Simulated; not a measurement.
An input:

```yaml
crystal:
  lattice:
    - [-1.715415088, 1.715415088, 1.715415088]
    - [1.715415088, -1.715415088, 1.715415088]
    - [1.715415088, 1.715415088, -1.715415088]
  atoms:
    - { symbol: Li, position: [0.0, 0.0, 0.0] }
hamiltonian:
  xc: pbe
  pseudopotentials:
    kind: paw
    paw:
      Li: "pseudopotentials/Li.paw"
basis:
  ecutwfc: 420
  fft_grid_basis: typed
kpoints:
  mp_grid: { grid: [5, 5, 5], shift: [0, 0, 0] }
magnetization:
  spin_polarized: false
scf:
  occupations: { method: fermi_dirac, width: 0.1 }
  lower_state_search: "off"
output:
  stress: true
  write_density: true
  write_potential: true
  elf: true
  volumetric_format: npy
```

and its output:

```
Engine: dft, x86_64-unknown-linux-gnu
Pseudopotentials: kind: paw
Pseudopotential: Li, paw, valence charge 3, recommended cutoff 420 eV (normal) 
Functional definition: PBE
  parameter kappa = 0.804
  parameter beta = 0.06672455060314922
  exchange = pbe_x(kappa = kappa, mu = beta*pi^2/3)
  correlation = pbe_c(beta = beta)
Crystal: 1 atoms, lattice volume = 20.191 Å³
Basis set: ecut = 420 eV, 381 PW (Γ)
Bands: 6, of which v1, the nominal top of the filled ones, is band 2 counted from 1 (1 counted from 0)
Symmetry: 48 space group operations
Space group: Im-3m (ITA 229), of the structure as read, at distance tolerance 2.7e-5 Å
k-points: 10 of 125
Non-local potential: Li, projectors of the file, l = 0: 3, l = 1: 2, l = 2: 1
PAW form: soft (Blöchl's): semilocal exchange-correlation on the pseudo side does not see the compensation charge
PAW one-centre angular grid: Li, 110 points (default); XC on 64 Gauss nodes
Initial density: superposition of atomic densities (neutral atoms: chi_scale 0, normalization atom), corrected by the library's trained network
Initial wavefunctions: pseudopotential atomic-orbital guess
Functional: x = pbe(κ = 0.804, μ = 0.2195149727645171), c = pbe(β = 0.06672455060314922)
SCF iter   1: F=—  HF=-204.702960 eV  |F-HF|=—  |Δ(HF+E_count)|=         —  Δρ=1.42e-4  dr2=3.39e-6  ethr=1.77e-3  ⟨swp⟩=4.1  Hψ=470  notcnv=0
SCF iter   2: F=—  HF=-204.702955 eV  |F-HF|=—  |Δ(HF+E_count)|=   5.55e-6  Δρ=7.31e-5  dr2=9.26e-7  ethr=1.13e-7  ⟨swp⟩=2.3  Hψ=155  notcnv=0
iter 3 did not close the SCF: its close was put off for the readings that it lacked (scf_convergence_deferred on its scf_iter line)
SCF iter   3: F=-204.702955 eV  HF=-204.702955 eV  |F-HF|=2.05e-8  |Δ(HF+E_count)|=   2.48e-7  Δρ=9.21e-6  dr2=9.95e-9  ethr=3.09e-8  ⟨swp⟩=2.0  Hψ=76  notcnv=0
iter 4 did not close the SCF: its close was put off for the readings that it lacked (scf_convergence_deferred on its scf_iter line)
SCF iter   4: F=-204.702955 eV  HF=-204.702955 eV  |F-HF|=1.49e-10  |Δ(HF+E_count)|=   1.68e-8  Δρ=8.42e-7  dr2=6.55e-11  ethr=3.32e-10  ⟨swp⟩=2.1  Hψ=76  notcnv=0
iter 5 did not close the SCF: its close was put off for the readings that it lacked (scf_convergence_deferred on its scf_iter line)
SCF iter   5: F=-204.702955 eV  HF=-204.702955 eV  |F-HF|=2.56e-13  |Δ(HF+E_count)|=  1.50e-10  Δρ=2.27e-7  dr2=5.05e-12  ethr=2.18e-12  ⟨swp⟩=2.0  Hψ=72  notcnv=0
SCF iter   6: F=-204.702955 eV  HF=-204.702955 eV  |F-HF|=1.71e-13  |Δ(HF+E_count)|=  7.96e-13  Δρ=3.38e-8  dr2=1.14e-13  ethr=1.00e-12  ⟨swp⟩=2.7  Hψ=176  notcnv=0
SCF 1 converged in 6 iterations: F = -204.702955 eV  dr2 = 1.14e-13
SCF converged after 6 iterations
Free energy (F): -204.702955 eV
Harris-Foulkes:  -204.702955 eV  (|F-HF|=1.71e-13)
Internal energy: -204.678935 eV  (E = F + TS)
E sigma→0 (E₀):  -204.690945 eV
Entropy (-TS):   -0.024020 eV (-24.020 meV/atom)
Fermi energy:    1.191012 eV
--- Per-component energies (eV) ---
  E_band       = -91.259014
  E_kinetic    = 21.226020
  E_local      = -132.044981  (includes V_loc(G=0)·N_el)
  E_nonlocal   = -33.243900
  E_hartree    = 39.205225
  E_xc         = -10.074596
  E_vxc        = -12.968853  (∫ρ·V_xc dr)
  E_paw        = -21.012173  (= ΣΔE_a)
  E_vpaw       = -12.637761  (= ΣTr[D̂ρ^β])
  E_aug_tail   = 0.000006  (compensation charges beyond the density's cutoff)
  E_ewald      = -68.734536
  E_smearing   = -0.024020  (= −TS)
  E_closure    = 0.000000  (closes the sum)
  Σ components = -204.702955   (vs F -204.702955, Δ=0.00e0)
--- Stress (GPa, compression-positive) ---
        0.024654      -0.000000       0.000000
       -0.000000       0.024654       0.000000
       -0.000000      -0.000000       0.024654
  P = ⅓ Tr σ = 0.0247 GPa (0.247 kbar)
--- Band table (eV; the first three rows and the last of 10) ---
  k-point 0: bands = ["-45.4736", "-2.5433", "15.6831", "15.6831", "15.6831", "20.4544"]
  k-point 1: bands = ["-45.4668", "-1.7828", "11.3469", "13.4729", "14.5455", "16.9785"]
  k-point 2: bands = ["-45.4558", "0.4000", "5.6347", "11.6626", "13.1082", "14.9535"]
  k-point 9: bands = ["-45.4432", "3.7781", "7.0622", "7.0622", "9.3382", "12.1200"]
```

Launched by

```sh
dft run input.yaml --threads 1 --pin off --max-ram 3584MiB --backend cpu --events-out ev --progress --plain --runs-dir out
```

On 1 thread of Intel(R) Xeon(R) Platinum 8259CL CPU @ 2.50GHz (Skylake/Cascade Lake) (shared host) this took about 0.57 s of wall time and 0.56 s of CPU time.
